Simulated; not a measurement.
Method: DFT PBE, scalar-relativistic, plane waves, PAW. Settings: cutoff 420 eV, Γ-centred meshes spaced at most about 0.3 Å⁻¹, and about 0.25 Å⁻¹ or finer for metals (2π included), Gaussian smearing. Spin is collinear in cells that carry moments; the others ran without spin or lost their moments.

Temperature and zero-point effects are left out.

Two relaxed structures of ReGe2S4:

A. (parallel moments up to 0.5 μB) Space group P-3m1 (No. 164), trigonal, a = 3.411 Å, c = 18.568 Å. Ge is surrounded by 3 S at 2.41 Å; Re is surrounded by 6 S at 2.42 Å; S on its first site is surrounded by 3 Re at 2.42 Å; S on its second site has 3 Ge at 2.41 Å.

B. (no moments) Space group Cmmm (No. 65), orthorhombic, a = 7.686 Å, b = 10.403 Å, c = 3.587 Å. Around Re lie 6 S at 2.41–2.42 Å; Ge has 6 S at 2.62–2.64 Å; S on a site of symmetry m2m has 1 Re at 2.41 Å and 4 Ge at 2.64 Å; around S on a site of symmetry 2mm lie 2 Re at 2.42 Å and 2 Ge at 2.62 Å.

Problem. Which form is favoured at zero pressure, and by what margin per atom?

Solution. They are level within the accuracy (3 meV/atom apart, with A the lower in these runs). A has space group P-3m1 (No. 164), 26.7 Å³/atom and no gap on its mesh; B has space group Cmmm (No. 65), 20.5 Å³/atom and no gap. Counting S atoms around Ge and Re (those within 1.25 times the shortest such distance or 1.15 times the sum of covalent radii), A has Re 6, Ge 3 and B has Re 6, Ge 6. Their magnetic states differ too, which can make part of the margin. Both come from invented guesses. The lowest form computed is the arrangement of B with parallel moments up to 0.9 μB (Amm2), 23 meV/atom below it.

The k mesh leaves some 4 meV/atom of noise in the energy of each metallic cell. No dispersion correction is applied, so the spacing and binding between layers, chains or molecules are poorly described (P-3m1), and this can change margins and order among such cells. These runs have no spin–orbit coupling, which can matter for Re. In Cmmm an odd number of electrons in the primitive cell allows no gap without spin; a larger cell or a magnetic state could open one. Another magnetic order may lie lower. Cells relaxed within their symmetry can be saddle points. Some types were kept out of the candidates beforehand, so the set may lack a known form.
